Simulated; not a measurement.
**How an unstable P2Pd structure lowers its energy**

Level of theory: DFT PBE, scalar-relativistic, plane waves, PAW. All cells share a 420 eV cutoff and Γ-centred k meshes spaced at most 0.3 Å⁻¹ (0.19 for metals, 2π included).

The start was the beta-cristobalite type (Fd-3m, No. 227), relaxed within its symmetry. A cell of 6 atoms (1 times the primitive one) was then disturbed at random, relaxed without symmetry and relaxed once more on a fine mesh. For metals, differences of a few meV/atom aren't resolved.

Before:

```cif
data_structure
_symmetry_space_group_name_H-M 'Fd-3m:1'
_symmetry_Int_Tables_number 227
_cell_length_a 10.3825
_cell_length_b 10.3825
_cell_length_c 10.3825
_cell_angle_alpha 90.000
_cell_angle_beta 90.000
_cell_angle_gamma 90.000
_cell_volume 1119.19
loop_
_atom_site_label
_atom_site_type_symbol
_atom_site_symmetry_multiplicity
_atom_site_Wyckoff_symbol
_atom_site_fract_x
_atom_site_fract_y
_atom_site_fract_z
_atom_site_occupancy
P1 P 16 c 0.12500 0.12500 0.12500 1
Pd1 Pd 8 a 0.50000 0.00000 0.50000 1
```

After:

```cif
data_structure
_symmetry_space_group_name_H-M 'P1'
_symmetry_Int_Tables_number 1
_cell_length_a 4.2885
_cell_length_b 4.9381
_cell_length_c 5.3984
_cell_angle_alpha 101.688
_cell_angle_beta 102.067
_cell_angle_gamma 93.139
_cell_volume 108.91
loop_
_atom_site_label
_atom_site_type_symbol
_atom_site_symmetry_multiplicity
_atom_site_Wyckoff_symbol
_atom_site_fract_x
_atom_site_fract_y
_atom_site_fract_z
_atom_site_occupancy
P1 P 1 a 0.75067 0.37348 0.76074 1
P2 P 1 a 0.04095 0.76631 0.76569 1
P3 P 1 a 0.39898 0.53730 0.97763 1
P4 P 1 a 0.64346 0.15355 0.33480 1
Pd1 Pd 1 a 0.08136 0.20142 0.09155 1
Pd2 Pd 1 a 0.83459 0.71794 0.31960 1
```

Problem. Is this a distortion of the same structure or a reconstruction, and what lowers the energy?

Solution. A reconstruction, from Fd-3m (No. 227) to P1 (No. 1). P–P bonds form, at 2.19 Å; Pd–Pd bonds form, at 2.95 Å.

Problem. What does it gain?

Solution. 1185 meV/atom, with the volume going from 46.63 to 18.15 Å³/atom. Against the elements the energy goes from 1.04 to -0.15 eV/atom.

Cost: 4 runs of about 21 core-minutes in all, on Intel Xeon 6975P-C (Granite Rapids) (shared hosts).